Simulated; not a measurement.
Computed with DFT PBE, scalar-relativistic, plane waves, PAW. Settings: cutoff 420 eV, Γ-centred meshes spaced at most about 0.3 Å⁻¹, and about 0.25 Å⁻¹ or finer for metals (2π included), Gaussian smearing. Cells run with spin keep no moment; the others have no spin polarisation.

Each guess is relaxed in cell and atoms at zero pressure, on a coarse mesh first where it starts far from rest and then on a converged one. The steps can't lower the symmetry of the start, but it can rise. Energies are static (0 K, no zero-point motion).

Two unrelaxed guesses for Ta3TiN4:

A. (collinear spin from parallel moments)

```
Ti Ta N
1.0
     3.14437    0.00000    0.00000
    -1.57219    2.72311    0.00000
     0.00000    0.00000   12.34204
Ti Ta N
1 3 4
Direct
  0.33333 0.66667 0.50000
  0.33333 0.66667 0.00000
  0.33333 0.66667 0.25000
  0.33333 0.66667 0.75000
  0.00000 0.00000 0.87500
  0.00000 0.00000 0.12500
  0.00000 0.00000 0.37500
  0.00000 0.00000 0.62500
```

B. (collinear spin from parallel moments)

```
Ti Ta N
1.0
     4.72783    0.00000    0.00000
     0.00000    4.72783    0.00000
     0.00000    0.00000    4.72783
Ti Ta N
1 3 4
Direct
  0.00000 0.00000 0.00000
  0.00000 0.50000 0.50000
  0.50000 0.50000 0.00000
  0.50000 0.00000 0.50000
  0.50000 0.00000 0.00000
  0.00000 0.00000 0.50000
  0.50000 0.50000 0.50000
  0.00000 0.50000 0.00000
```

Question: Do they relax into the same structure? If not, which is lower?

Answer: No. A ends lower, by 122 meV/atom. A: P-6m2 at 13.2 Å³/atom → P-6m2 at 10.7 Å³/atom; B: Pm-3m at 13.2 Å³/atom → Pm-3m at 10.5 Å³/atom. Counting N atoms around Ta and Ti (those within 1.25 times the shortest such distance or 1.15 times the sum of covalent radii), the end of A and the end of B both have Ta 6, Ti 6. End of A. Conventional cell: a = 2.943 Å, c = 11.383 Å. Ti has 6 N at 2.20 Å, 2 Ta at 2.79 Å and 6 Ti at 2.94 Å; Ta on a site of symmetry -6m2 is surrounded by 6 N at 2.23 Å and 8 Ta at 2.90–2.94 Å; N on its first site is surrounded by 6 Ta at 2.23–2.24 Å; 2 more sites not described. End of B. Conventional cell: a = 4.380 Å. Ti is surrounded by 6 N at 2.19 Å and 12 Ta at 3.10 Å; Ta has 6 N at 2.19 Å, 4 Ti at 3.10 Å and 8 Ta at 3.10 Å; around N on a site of symmetry 4/mmm lie 2 Ti at 2.19 Å and 4 Ta at 2.19 Å; 1 more site not described.

Cells without such a test can be saddle points. Shaken at random and relaxed again, the end of A came back. These runs have no spin–orbit coupling, which can matter for Ta.
